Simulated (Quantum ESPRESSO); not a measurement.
Runs of Quantum ESPRESSO 7.5 on ZrP. The cell holds a sheet with vacuum, 2 atoms: a = 2.817 Å, b = 5.030 Å, c = 23.800 Å, α = 90.00°, β = 90.00°, γ = 90.00°. The cell was built by a generator and needn't be a form met in nature.

```tsv
smearing	gap on the mesh (eV)	work function (eV)
fermi-dirac 0.025 eV	none	3.90
fermi-dirac 0.2 eV	none	4.10
fermi-dirac 0.1 eV	none	(a)
fermi-dirac 0.01 eV	none	3.91
fermi-dirac 0.05 eV	none	3.91
```

Alike in all rows: task work function; level PBE; potentials or basis PseudoDojo 0.4.1 SR PBE standard; no spin polarisation; cell as given; k mesh 9 × 5 × 1; cutoff (eV) 898.

Estimate the missing entries.

(a) 3.98.

A k mesh can miss the band edges, and the runs leave out spin-orbit coupling on Zr.

A gap of «none» marks a metal or a gap under the smearing width.

Cost: 5 timed runs behind this needed 5.3 to 5.7 min of wall time each (median 5.4 min), on 2 MPI ranks of Intel Xeon at 2.5 GHz (Skylake/Cascade Lake). The hosts were shared with other jobs, which can slow a run.
